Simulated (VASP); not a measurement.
# ZrO (Cmmm) in VASP: reference runs

Aim: a first look at ZrO with PBE, on the cell as given.

Everything below comes from runs of VASP 6.6.1. Logs are shortened: lines on timing, memory, paths and dates and some standing lists are left out, and cuts for length are marked.

### 1 The crystal as given

It takes space group Cmmm (No. 65, orthorhombic). The conventional cell has a = 3.653 Å, b = 5.838 Å, c = 2.620 Å, α = 90.00°, β = 90.00°, γ = 90.00°. Zr (site symmetry mmm) is surrounded by 2 O at 1.83 Å. Around O (site symmetry mmm) lie 2 Zr at 1.83 Å.

The cell was built by a generator and needn't be a form met in nature.

### 2 Single point, PBE

Input file INCAR:

```
SYSTEM = ZrO
PREC     = Accurate       ! precision mode
ENCUT    = 520            ! plane-wave cutoff, eV
EDIFF    = 1E-7           ! SCF threshold, eV
ISMEAR   = -1             ! smearing method
SIGMA    = 0.05           ! smearing width, eV
LREAL    = .False.        ! projectors in reciprocal space
LASPH    = .True.         ! aspherical terms in the spheres
NELM     = 60             ! most SCF steps
ALGO     = Normal         ! electronic algorithm
ISIF     = 2              ! what is computed and relaxed
LWAVE    = .False.        ! write WAVECAR
LCHARG   = .False.        ! write CHGCAR
GGA      = PE             ! functional
NBANDS   = 16             ! bands
```

Input file KPOINTS:

```
Automatic mesh
0
Gamma
  9 9 10
  0 0 0
```

Input file POSCAR:

```
ZrO
1.0
    1.8266398600     -2.9188492700      0.0000000000
    1.8266398600      2.9188492700      0.0000000000
    0.0000000000      0.0000000000      2.6199383700
Zr O
1 1
Direct
    0.0000000000      0.0000000000      0.0000000000
    0.5000000000      0.5000000000      0.0000000000
```

Potentials or basis: VASP PAW PBE potentials, release 64 (Zr_sv, O).

Run with:

```
> cat potpaw_PBE.64/Zr_sv/POTCAR potpaw_PBE.64/O/POTCAR > POTCAR
> mpirun -np 1 vasp_std > vasp.out
```

OUTCAR:

```text
SYSTEM = ZrO
   PREC = Accurate
   ENCUT = 520
   EDIFF = 1E-7
   ISMEAR = -1
   LREAL = .False.
   LASPH = .True.
   NELM = 60
   ISIF = 2
   GGA = PE

 ion  position               nearest neighbor table
   1  0.000  0.000  0.000-   2 1.83   2 1.83   2 2.92   2 2.92
   2  0.500  0.500  0.000-   1 1.83   1 1.83   1 2.92   1 2.92

  LATTYP: Found a base centered orthorhombic cell.
 ALAT       =     3.6532797200
 B/A-ratio  =     1.5979336343
 C/A-ratio  =     0.7171469394

  Lattice vectors:

 A1 = (   1.8266398600,  -2.9188492700,   0.0000000000)
 A2 = (   1.8266398600,   2.9188492700,   0.0000000000)
 A3 = (   0.0000000000,   0.0000000000,   2.6199383700)

Analysis of symmetry for initial positions (statically):
=====================================================================
 Subroutine PRICEL returns:
 Original cell was already a primitive cell.

 Routine SETGRP: Setting up the symmetry group for a
 base centered orthorhombic supercell.

 Subroutine GETGRP returns: Found  8 space group operations
 (whereof  8 operations were pure point group operations)
 out of a pool of  8 trial point group operations.

The static configuration has the point symmetry D_2h.

Analysis of symmetry for dynamics (positions and initial velocities):
=====================================================================
 Subroutine PRICEL returns:
 Original cell was already a primitive cell.

 Routine SETGRP: Setting up the symmetry group for a
 base centered orthorhombic supercell.

 Subroutine GETGRP returns: Found  8 space group operations
 (whereof  8 operations were pure point group operations)
 out of a pool of  8 trial point group operations.

The dynamic configuration has the point symmetry D_2h.

 Subroutine INISYM returns: Found  8 space group operations
 (whereof  8 operations are pure point group operations),
 and found     1 'primitive' translations

----------------------------------------------------------------------------------------

                                     Primitive cell

  volume of cell :      27.9374

  direct lattice vectors                    reciprocal lattice vectors
     1.826639860 -2.918849270  0.000000000     0.273726645 -0.171300384  0.000000000
     1.826639860  2.918849270  0.000000000     0.273726645  0.171300384  0.000000000
[... 84 lines left out ...]
   NELM   =     60;   NELMIN=  2; NELMDL= -5     # of ELM steps
   EDIFF  = 0.1E-06   stopping-criterion for ELM
   LREAL  =      F    real-space projection
   EDIFFG = 0.1E-05   stopping-criterion for IOM
   NSW    =      0    number of steps for IOM
   IBRION =     -1    ionic relax: 0-MD 1-quasi-New 2-CG
   NFREE  =      0    steps in history (QN), initial steepest desc. (CG)
   ISIF   =      2    stress and relaxation
   ISYM   =      2    0-nonsym 1-usesym 2-fastsym
   POTIM  = 0.5000    time-step for ionic-motion
   TEBEG  =    0.0;   TEEND  =   0.0 temperature during run
   PSTRESS=    0.0 pullay stress
   NELECT =      18.0000    total number of electrons
   NUPDOWN=      -1.0000    fix difference up-down
   EMIN   =  10.00;   EMAX   =-10.00  energy-range for DOS
   EFERMI =   0.00;   METHOD = LEGACY
   ISMEAR =    -1;   SIGMA  =   0.05  broadening in eV -4-tet -1-fermi 0-gaus
   EFERMI_NEDOS =   21; number of points for ismear=-14 and -15
   IALGO  =     38    algorithm
   IMIX   =      4    mixing-type and parameters
     AMIX     =   0.40;   BMIX     =  1.00
     AMIX_MAG =   1.60;   BMIX_MAG =  1.00
  volume/ion in A,a.u.               =      13.97        94.27
  Fermi-wavevector in a.u.,A,eV,Ry     =   1.413960  2.671997 27.201893  1.999283
  Thomas-Fermi vector in A             =   2.535552
   LORBIT       =      0    0 simple, 1 ext, 2 COOP (PROOUT), +10 PAW based schemes
   GGA     = PE    functional components
   LHFCALC =     F    Hartree Fock is set to
   AEXX    =    0.0000 exact exchange contribution
   IVDW    =     0    specifies the selected vdW correction
   LEPSILON=     F    determine dielectric tensor
   LRPA    =     F    only Hartree local field effects (RPA)
 non-spin polarized calculation
  energy-cutoff  :      520.00
  volume of cell :       27.94
 maximum number of plane-waves:       776
 NGX is ok and might be reduce to    28
   NGX = 13   NGY = 13   NGZ =  9

 number of electron      18.0000001 magnetization

 Free energy of the ion-electron system (eV)
  ---------------------------------------------------
  ext. energy  EPLUGINS =         0.00000000
  ---------------------------------------------------
  free energy    TOTEN  =       -14.79539785 eV

  energy without entropy =      -14.78532092  energy(sigma->0) =      -14.79035938

 E-fermi :   9.3158     XC(G=0): -11.3554

 val. band max:        9.2764081063   @ k =   0.0000   0.0000   0.4000
 cond. band min:       9.3223497238   @ k =  -0.3333   0.1111   0.2000
 fundamental gap:      0.0459416175
 Fermi energy:         9.3158018858

 k-point     1 :       0.0000    0.0000    0.0000
  band No.  band energies     occupation
      1     -39.6317      2.00000
      2     -18.3597      2.00000
      3     -17.5074      2.00000
      4     -16.2943      2.00000
      5     -11.1921      2.00000
      6       4.3391      2.00000
[... 433 lines left out ...]
      3     -17.9287      2.00000
      4     -16.2590      2.00000
      5     -10.7920      2.00000
      6       3.1231      2.00000
[... 8 lines left out ...]
     15      17.2973      0.00000
     16      21.1633      0.00000

 [... further k-points ...]

------------------------ aborting loop because EDIFF is reached ----------------------------------------

  FORCE on cell =-STRESS in cart. coord.  units (eV):
  Direction    XX          YY          ZZ          XY          YZ          ZX
  --------------------------------------------------------------------------------------
  -------------------------------------------------------------------------------------
  Total       25.7533693     -0.0933988      7.1771720      0.0000000      0.0000000      0.0000000
  in kB     1476.9267913     -5.3563164    411.6027472      0.0000000      0.0000000      0.0000000
  external PRESSURE =     627.7244073 kB  Pullay stress =       0.0000000 kB

 VOLUME and BASIS-vectors are now :
 -----------------------------------------------------------------------------
  energy-cutoff  :      520.00
  volume of cell :       27.94
      direct lattice vectors                 reciprocal lattice vectors
     1.826639860 -2.918849270  0.000000000     0.273726645 -0.171300384  0.000000000
     1.826639860  2.918849270  0.000000000     0.273726645  0.171300384  0.000000000
     0.000000000  0.000000000  2.619938370     0.000000000  0.000000000  0.381688368

 POSITION                                       TOTAL-FORCE (eV/Angst)
 -----------------------------------------------------------------------------------
      0.00000      0.00000      0.00000         0.000000     -0.000000      0.000000
      1.82664      0.00000      0.00000        -0.000000      0.000000      0.000000
 -----------------------------------------------------------------------------------
    total drift:                                0.000000      0.000000      0.000000

  FREE ENERGIE OF THE ION-ELECTRON SYSTEM (eV)
  ---------------------------------------------------
  free  energy   TOTEN  =       -14.7953978499 eV

  energy  without entropy=      -14.7853209166  energy(sigma->0) =      -14.79035938
```

OSZICAR:

```text
N       E                     dE             d eps       ncg     rms          rms(c)
DAV:   1     0.143203473785E+03    0.14320E+03   -0.10376E+04  4800   0.114E+03
DAV:   2    -0.118987391997E+02   -0.15510E+03   -0.14802E+03  6168   0.314E+02
DAV:   3    -0.176415118993E+02   -0.57428E+01   -0.56976E+01  6616   0.563E+01
DAV:   4    -0.177798933281E+02   -0.13838E+00   -0.13831E+00  6432   0.759E+00
DAV:   5    -0.177819726342E+02   -0.20793E-02   -0.20793E-02  6560   0.753E-01    0.327E+01
DAV:   6    -0.148752339669E+02    0.29067E+01   -0.87442E+00  6080   0.275E+01    0.136E+01
DAV:   7    -0.148068820018E+02    0.68352E-01   -0.60686E-01  5368   0.671E+00    0.102E+01
DAV:   8    -0.147993964049E+02    0.74856E-02   -0.11367E-01  6504   0.317E+00    0.249E+00
DAV:   9    -0.147952881535E+02    0.41083E-02   -0.11908E-02  5536   0.859E-01    0.253E-01
DAV:  10    -0.147954075465E+02   -0.11939E-03   -0.74454E-04  6120   0.296E-01    0.623E-02
DAV:  11    -0.147953977162E+02    0.98302E-05   -0.52201E-05  6040   0.786E-02    0.181E-02
DAV:  12    -0.147953980848E+02   -0.36860E-06   -0.53092E-06  5808   0.242E-02    0.310E-03
DAV:  13    -0.147953979308E+02    0.15399E-06   -0.30582E-07  5944   0.516E-03    0.147E-03
DAV:  14    -0.147953978499E+02    0.80958E-07   -0.43258E-08  2984   0.182E-03
   1 F= -.14795398E+02 E0= -.14790359E+02  d E =-.100769E-01
```

stdout:

```text
POSCAR found type information on POSCAR ZrO
 POSCAR found :  2 types and       2 ions
 scaLAPACK will be used
 LDA part: xc-table for (Slater+PW92), standard interpolation
 POSCAR, INCAR and KPOINTS ok, starting setup
 FFT: planning ... GRIDC
 FFT: planning ... GRID_SOFT
 FFT: planning ... GRID
 WAVECAR not read
 entering main loop
```

Run time: 53 s. Hardware: 1 thread of Intel Xeon Platinum 8375C at 2.90GHz (Ice Lake), shared host; peak memory 0.19 GiB.

What came out:

- Free energy: -14.7954 eV
- Pressure: 62.8 GPa
- Band gap on the k mesh: none (metal or under the smearing width)

Caveat: the pressure on the cell as given is tens of GPa.
